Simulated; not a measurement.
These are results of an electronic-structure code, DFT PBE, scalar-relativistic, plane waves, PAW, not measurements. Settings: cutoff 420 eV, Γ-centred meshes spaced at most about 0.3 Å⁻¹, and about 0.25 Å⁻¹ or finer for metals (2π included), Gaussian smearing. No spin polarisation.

Temperature and zero-point effects are left out.

Compare these two cells of Zn₂As, each relaxed at this level.

A.

```cif
data_structure
_symmetry_space_group_name_H-M 'P6_3/mmc'
_symmetry_Int_Tables_number 194
_cell_length_a 4.0669
_cell_length_b 4.0669
_cell_length_c 8.1989
_cell_angle_alpha 90.000
_cell_angle_beta 90.000
_cell_angle_gamma 120.000
_cell_volume 117.44
loop_
_atom_site_label
_atom_site_type_symbol
_atom_site_symmetry_multiplicity
_atom_site_Wyckoff_symbol
_atom_site_fract_x
_atom_site_fract_y
_atom_site_fract_z
_atom_site_occupancy
Zn1 Zn 4 f 0.33333 0.66667 0.58872 1
As1 As 2 c 0.33333 0.66667 0.25000 1
```

B.

```cif
data_structure
_symmetry_space_group_name_H-M 'Pn-3m:1'
_symmetry_Int_Tables_number 224
_cell_length_a 5.5503
_cell_length_b 5.5503
_cell_length_c 5.5503
_cell_angle_alpha 90.000
_cell_angle_beta 90.000
_cell_angle_gamma 90.000
_cell_volume 170.98
loop_
_atom_site_label
_atom_site_type_symbol
_atom_site_symmetry_multiplicity
_atom_site_Wyckoff_symbol
_atom_site_fract_x
_atom_site_fract_y
_atom_site_fract_z
_atom_site_occupancy
Zn1 Zn 4 b 0.25000 0.25000 0.25000 1
As1 As 2 a 0.00000 0.00000 0.00000 1
```

Question: Which form is favoured at zero pressure, and by what margin per atom?

Answer: A is lower, by 235 meV/atom. A has space group P6_3/mmc (No. 194), 19.6 Å³/atom and no gap on its mesh; B has the cuprite type, space group Pn-3m (No. 224), 28.5 Å³/atom and no gap. Counting As atoms around Zn (those within 1.25 times the shortest such distance or 1.15 times the sum of covalent radii), A has Zn 4 and B has Zn 2. The denser one is the lower, and pressure would at first widen the difference. Both come from invented guesses.

Cells relaxed within their symmetry can be saddle points.
